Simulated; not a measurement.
Theory: DFT PBE, scalar-relativistic, plane waves, PAW. Settings: cutoff 420 eV, Γ-centred meshes spaced at most about 0.3 Å⁻¹, and about 0.25 Å⁻¹ or finer for metals (2π included), Gaussian smearing. No spin polarisation.

Temperature and zero-point effects are left out.

Two relaxed structures of Lu3AlAs4:

A.

```cif
data_structure
_symmetry_space_group_name_H-M 'Cmmm'
_symmetry_Int_Tables_number 65
_cell_length_a 7.9171
_cell_length_b 11.3551
_cell_length_c 3.9531
_cell_angle_alpha 90.000
_cell_angle_beta 90.000
_cell_angle_gamma 90.000
_cell_volume 355.39
loop_
_atom_site_label
_atom_site_type_symbol
_atom_site_symmetry_multiplicity
_atom_site_Wyckoff_symbol
_atom_site_fract_x
_atom_site_fract_y
_atom_site_fract_z
_atom_site_occupancy
Lu1 Lu 4 e 0.25000 0.75000 0.00000 1
Lu2 Lu 2 c 0.50000 0.00000 0.50000 1
Al1 Al 2 d 0.00000 0.00000 0.50000 1
As1 As 4 g 0.22999 0.00000 0.00000 1
As2 As 4 j 0.50000 0.25327 0.50000 1
```

B.

```cif
data_structure
_symmetry_space_group_name_H-M 'P4/mmm'
_symmetry_Int_Tables_number 123
_cell_length_a 3.9764
_cell_length_b 3.9764
_cell_length_c 11.2973
_cell_angle_alpha 90.000
_cell_angle_beta 90.000
_cell_angle_gamma 90.000
_cell_volume 178.63
loop_
_atom_site_label
_atom_site_type_symbol
_atom_site_symmetry_multiplicity
_atom_site_Wyckoff_symbol
_atom_site_fract_x
_atom_site_fract_y
_atom_site_fract_z
_atom_site_occupancy
Lu1 Lu 2 h 0.50000 0.50000 0.75153 1
Lu2 Lu 1 b 0.00000 0.00000 0.50000 1
Al1 Al 1 a 0.00000 0.00000 0.00000 1
As1 As 2 g 0.00000 0.00000 0.24232 1
As2 As 1 c 0.50000 0.50000 0.00000 1
As3 As 1 d 0.50000 0.50000 0.50000 1
```

Question: Which arrangement of the elements on these sites is preferred, and by what margin?

Answer: B is lower, by 8 meV/atom. The two share one framework of sites and differ in which element sits where. A has Lu and Al ordered on rock salt sites, space group Cmmm (No. 65), 22.2 Å³/atom and no gap on its mesh; B has Lu and Al ordered on rock salt sites, space group P4/mmm (No. 123), 22.3 Å³/atom and no gap. Counting As atoms around Al and Lu (those within 1.25 times the shortest such distance or 1.15 times the sum of covalent radii), A and B both have Lu 6, Al 6. In A, around Lu on a site of symmetry 2/m lie 6 As at 2.80–2.84 Å; Al is surrounded by 6 As at 2.69–2.80 Å; around As on a site of symmetry 2mm lie 2 Al at 2.69 Å and 4 Lu at 2.84–2.91 Å; 2 more sites not described. In B, Lu on a site of symmetry 4mm is surrounded by 6 As at 2.81–2.84 Å; Al has 6 As at 2.74–2.81 Å; As on a site of symmetry 4mm is surrounded by 1 Al at 2.74 Å and 5 Lu at 2.81–2.91 Å; 3 more sites not described. Both come from invented guesses. The lowest form computed isn't among them: it has Lu and Al ordered on rock salt sites, space group Pmm2 (No. 25), 22.5 Å³/atom and lies 5 meV/atom below the best shown.

The k mesh leaves some 4 meV/atom of noise in the energy of each metallic cell. Cells relaxed within their symmetry can be saddle points.
